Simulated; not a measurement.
The calculation used DFT PBE, scalar-relativistic, plane waves, PAW. All cells share a 420 eV cutoff and Γ-centred k meshes spaced at most about 0.3 Å⁻¹ (about 0.25 or finer for metals, 2π included). No spin polarisation.

Temperature and zero-point effects are left out.

**Question.** Which of these relaxed structures of ZnCd2S3 is the lowest in energy?
A.

Space group P4mm (No. 99). a = 4.855 Å, b = 4.855 Å, c = 6.458 Å, α = 90.00°, β = 90.00°, γ = 90.00°
```tsv
atom	site	symmetry	x	y	z
Zn	1a	4mm	0.0000	0.0000	0.8716
Cd	2c	2mm.	0.0000	0.5000	0.3196
S	2c	2mm.	0.0000	0.5000	0.9454
S	1a	4mm	0.0000	0.0000	0.4931
```

B.

Space group Cmc2_1 (No. 36). a = 12.236 Å, b = 7.066 Å, c = 6.633 Å, α = 90.00°, β = 90.00°, γ = 90.00°
| atom | site | symmetry | x | y | z |
| --- | --- | --- | --- | --- | --- |
| Zn | 4a | m.. | 0.5000 | 0.6602 | 0.0036 |
| Cd | 8b | 1 | 0.6633 | 0.1700 | 0.0041 |
| S | 8b | 1 | 0.6570 | 0.1767 | 0.3909 |
| S | 4a | m.. | 0.5000 | 0.6464 | 0.3613 |

**Answer.** B. The other, A, lies 0.57 eV/atom higher. Counting S atoms around Cd and Zn (those within 1.25 times the shortest such distance or 1.15 times the sum of covalent radii, 1.27 where that leaves under three; a plus sign parts nearer from farther groups): B has Zn 4, Cd 4; A has Zn 5, Cd 1+2. Both come from invented guesses. Shaken at random and relaxed again, B came back.

Cells without such a test can be saddle points. Some types were kept out of the candidates beforehand, so the set may lack a known form.
